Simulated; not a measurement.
## LiGa3 on several prototypes: a ranking of structure types by relaxed energy, step by step

Program: the program's Python interface.

Run as a notebook:

In [1]:
```python
import dft as az
import numpy as np
import spglib
```

In [2]:
```python
def fe3al(first, second, a):
    return (
        az.Lattice.fcc(a)
        .space_group(225)
        .atom(first, (0, 0, 0))
        .atom(second, (0.5, 0.5, 0.5))
        .atom(second, (0.25, 0.25, 0.25))
        .primitive()
    )
```

In [3]:
```python
def cu3au(A, B, a):
    return (
        az.Lattice.cubic(a)
        .space_group(221)
        .atom(A, (0, 0, 0))
        .atom(B, (0, 0.5, 0.5))
    )


def reo3(first, second, a):
    return (
        az.Lattice.cubic(a)
        .space_group(221)
        .atom(first, (0, 0, 0))
        .atom(second, (0.5, 0, 0))
    )
```

In [4]:
```python
def solve(name, crystal, relax=True):
    calc = (
        crystal.calculation()
        .functional("pbesol")
        .scf(tolerance=1e-07)
        .mixing("broyden", ndim=4, beta=0.4)
        .basis(460)
        .kpoints(spacing=0.26)
        .occupations("gaussian", width=0.1)
        .stress()
        .band_table()
    )
    if relax:
        calc = calc.relax(force_tolerance=0.01, max_steps=40, cell=True)
    return calc.run(threads=1, pin="off")

def bulk_modulus(name, outcome, step=0.015):
    # B = -V dP/dV from the pressures of two uniformly scaled cells, atoms held at their fractions
    pressure = []
    for factor in (1 - step, 1.0, 1 + step):
        cell = az.Crystal(lattice=az.Lattice.of(outcome.lattice.cell_ang * factor ** (1 / 3)))
        for site in outcome.report["lattice"]["sites"]:
            cell = cell.atom(site["symbol"], site["position_frac"])
        pressure.append(np.trace(solve(name, cell, relax=False).report["stress_gpa"]) / 3)
    slope, bend = (pressure[0] - pressure[2]) / (2 * step), abs(pressure[0] + pressure[2] - 2 * pressure[1])
    # a jump of mesh or basis between the cells shows as a kink: no modulus then
    return float(slope) if bend < 12 * step**2 * abs(slope) + 0.15 and abs(pressure[1]) < 1.5 else float("nan")
```

In [5]:
```python
def relaxed_twice(name, crystal):
    # the second pass draws mesh and plane waves anew for the relaxed cell
    first = solve(name, crystal)
    again = az.Crystal(lattice=az.Lattice.of(first.lattice.cell_ang))
    for site in first.report["lattice"]["sites"]:
        again = again.atom(site["symbol"], site["position_frac"])
    return solve(name, again)
```

In [6]:
```python
def pressure_gpa(outcome):
    return float(np.trace(outcome.report["stress_gpa"]) / 3)
```

In [7]:
```python
def space_group(outcome):
    sites = outcome.report["lattice"]["sites"]
    kinds = sorted({site["symbol"] for site in sites})
    cell = (outcome.lattice.cell_ang, [site["position_frac"] for site in sites], [kinds.index(site["symbol"]) for site in sites])
    return spglib.get_spacegroup(cell, symprec=0.01)
```

In [8]:
```python
def volume_per_atom(outcome):
    return abs(np.linalg.det(outcome.lattice.cell_ang)) / len(outcome.lattice.sites)
```

In [9]:
```python
# starting lattice constants are rough guesses; the relaxation finds the rest
phases = {}
phases["Fe3Al"] = fe3al("Li", "Ga", 6.46)
phases["Cu3Au"] = cu3au("Li", "Ga", 4.07)
phases["ReO3"] = reo3("Li", "Ga", 4.44)

done = {}
for name, crystal in phases.items():
    try:
        done[name] = relaxed_twice(name, crystal)
    except az.NonConvergedError as error:
        print(name, "did not converge:", str(error)[:120])
```
```text
DeckWarning: relax.cell: scf.convergence.dr2_threshold = 1e-7 eV (the SCF's general default) is looser than the 4e-10 eV advised for a relaxation that steers and ends on the stress (1e-10 eV for each atom of the cell: 4). What an SCF threshold leaves in a stress goes as its square root, and in the free energy as the threshold itself, and one threshold admits the most on a small cell: of the [...]
```

In [10]:
```python
energy = {name: o.report["energy_sigma0_ev"] / len(o.lattice.sites) for name, o in done.items()}
lowest = min(energy.values())
rows = [(name, len(o.lattice.sites), 1000 * (energy[name] - lowest), pressure_gpa(o), space_group(o), volume_per_atom(o), bulk_modulus(name, o)) for name, o in done.items()]
rows.sort(key=lambda row: row[2])
print("     phase       atoms  dE (meV/atom)     P (GPa)  space group  V (A^3/atom)     B (GPa)")
for row in rows:
    print(f"{str(row[0]):>10}  {row[1]:10d}  {row[2]:13.1f}  {row[3]:10.2f}  {str(row[4]):>11}  {row[5]:12.3f}  {row[6]:10.0f}")
print("order:", " < ".join(row[0] for row in rows))
```
```text
DeckWarning: output.stress: scf.convergence.dr2_threshold = 1e-7 eV (the SCF's general default) is looser than the 4e-10 eV advised for a printed stress (1e-10 eV for each atom of the cell: 4). What an SCF threshold leaves in a stress goes as its square root, and in the free energy as the threshold itself, and one threshold admits the most on a small cell: of the crystals measured, under no [...]
     phase       atoms  dE (meV/atom)     P (GPa)  space group  V (A^3/atom)     B (GPa)
     Cu3Au           4            0.0       -0.01  Pm-3m (221)        15.798          59
     Fe3Al           4           78.4       -0.00  Fm-3m (225)        16.666          51
      ReO3           4          723.1        0.01  Pm-3m (221)        23.338          24
order: Cu3Au < Fe3Al < ReO3
```

What to keep in mind:
- The settings weren't tested for convergence.
- Pressure is positive in compression.
- The meshes are coarse for the metals among these phases, whose energies can be off by up to 40 meV an atom.
- Warnings are shown shortened and without file and line.
- The cells are built on prototypes, so most aren't the phase found in nature. Rows bear the name of their start, and a relaxation keeps or raises the symmetry. Differences under about 40 meV an atom lie within the error of mesh and functional.
- Finished in 75 s on 1 thread of Arm Neoverse V2, with other jobs on the host, peak memory 0.45 GiB.
